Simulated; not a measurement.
The calculation used DFT PBE, scalar-relativistic, plane waves, PAW. All cells share a 420 eV cutoff and Γ-centred k meshes spaced at most about 0.3 Å⁻¹ (2π included). No spin polarisation.

Temperature and zero-point effects are left out.

Two relaxed structures of Sn2Ge3Te5:

A.

```yaml
crystal:
  lattice:
    - [-2.18893, 2.18893, 15.45927]
    - [2.18893, -2.18893, 15.45927]
    - [2.18893, 2.18893, -15.45927]
  atoms:
    - { symbol: Sn, position: [0.89955, 0.89955, 0.00000] }
    - { symbol: Sn, position: [0.10046, 0.10046, 0.00000] }
    - { symbol: Ge, position: [0.70215, 0.70215, 0.00000] }
    - { symbol: Ge, position: [0.29785, 0.29785, 0.00000] }
    - { symbol: Ge, position: [0.50000, 0.50000, 0.00000] }
    - { symbol: Te, position: [0.79632, 0.79632, 0.00000] }
    - { symbol: Te, position: [0.40074, 0.40074, 0.00000] }
    - { symbol: Te, position: [0.00000, 0.00000, 0.00000] }
    - { symbol: Te, position: [0.59926, 0.59926, 0.00000] }
    - { symbol: Te, position: [0.20368, 0.20368, 0.00000] }
```

B.

```yaml
crystal:
  lattice:
    - [7.50775, -2.17269, 0.00000]
    - [7.50775, 2.17269, 0.00000]
    - [-5.22148, 0.00000, 9.28519]
  atoms:
    - { symbol: Sn, position: [0.20061, 0.20061, 0.80161] }
    - { symbol: Sn, position: [0.60237, 0.60237, 0.39853] }
    - { symbol: Ge, position: [0.00317, 0.00317, 0.00376] }
    - { symbol: Ge, position: [0.80751, 0.80751, 0.20630] }
    - { symbol: Ge, position: [0.40203, 0.40203, 0.60555] }
    - { symbol: Te, position: [0.57151, 0.57151, 0.89233] }
    - { symbol: Te, position: [0.38218, 0.38218, 0.10059] }
    - { symbol: Te, position: [0.18324, 0.18324, 0.28040] }
    - { symbol: Te, position: [0.97278, 0.97278, 0.49335] }
    - { symbol: Te, position: [0.79059, 0.79059, 0.69658] }
```

Question: Which is lower in energy, and by how much?

Answer: B is lower, by 24 meV/atom. A has Sn and Ge ordered on rock salt sites, space group I4/mmm (No. 139), 29.6 Å³/atom and a gap of 0.18 eV on its mesh; B has Sn and Ge ordered on rock salt sites, space group Cm (No. 8), 30.3 Å³/atom and a gap of 0.38 eV. Counting Te atoms around Ge and Sn (those within 1.25 times the shortest such distance or 1.15 times the sum of covalent radii, 1.27 where that leaves under three; a plus sign parts nearer from farther groups; the shortest distance is added where it exceeds 1.18 times the sum of covalent radii; a slash parts the counts of unlike sites), A has Sn 6, Ge 6/6 from 3.1 Å and B has Sn 3+3/6, Ge 3+3/6. Both come from invented guesses. Shaken at random and relaxed again, B came back.

Spin–orbit coupling, which can matter for Te, is left out. Kohn–Sham gaps at this level usually fall short of measured ones. The missing spin–orbit coupling can work the other way here. Cells without such a test can be saddle points.
